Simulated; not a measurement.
## Bands of SiSe₂

```
CELL_PARAMETERS angstrom
0.00000 3.18458 3.18458
3.18458 0.00000 3.18458
3.18458 3.18458 0.00000
ATOMIC_POSITIONS crystal
Si 0.00000 0.00000 0.00000
Se 0.25000 0.25000 0.25000
Se 0.75000 0.75000 0.75000
```

Atoms are numbered in the order listed.

The structure comes from a relaxation in the same program, started in the fluorite type, and has space group Fm-3m. Whether it is a known phase or the ground state wasn't checked.

Method: DFT, PBE, all-electron LAPW, scalar-relativistic.

Sampling and basis: a Γ-centred 11×11×11 k mesh, Fermi–Dirac smearing of 0.03 eV, basis error target 1 meV/atom, no spin polarisation.

Points in fractions of the reciprocal vectors of this cell: Γ (0, 0, 0), X (0.5, 0, 0.5), U (0.625, 0.25, 0.625), K (0.375, 0.375, 0.75), L (0.5, 0.5, 0.5), W (0.5, 0.25, 0.75). The path joins them by straight lines in the order Γ–X–U–K–Γ–L–W–X; legs that retrace an earlier one aren't tabulated. Energies are in eV from the Fermi level.

**Question.** Is there a gap?

**Answer.** none: bands cross the Fermi level, a metal.

**Question.** List the levels between -5 and 5 eV at the symmetry points.

**Answer.** 
Γ: -3.83, -3.63 (×3), -1.89 (×3), 1.78 (×3)
X: -1.87, 0.36 (×2), 1.39, 2.47, 4.88 (×2)
U: -1.39, -0.69, -0.58, 1.06, 3.54, 3.98, 4.34
K: -1.39, -0.69, -0.58, 1.06, 3.54, 3.98, 4.34
L: -3.85 (×2), -3.20, -2.68 (×2), 1.37, 3.80 (×2)
W: -3.31 (×2), -0.48, 0.63, 1.04, 2.51, 4.34 (×2)

The run behind this (3 atoms in its input) took 7.7 s of wall time on one thread (processor not recorded). The program was a development build.
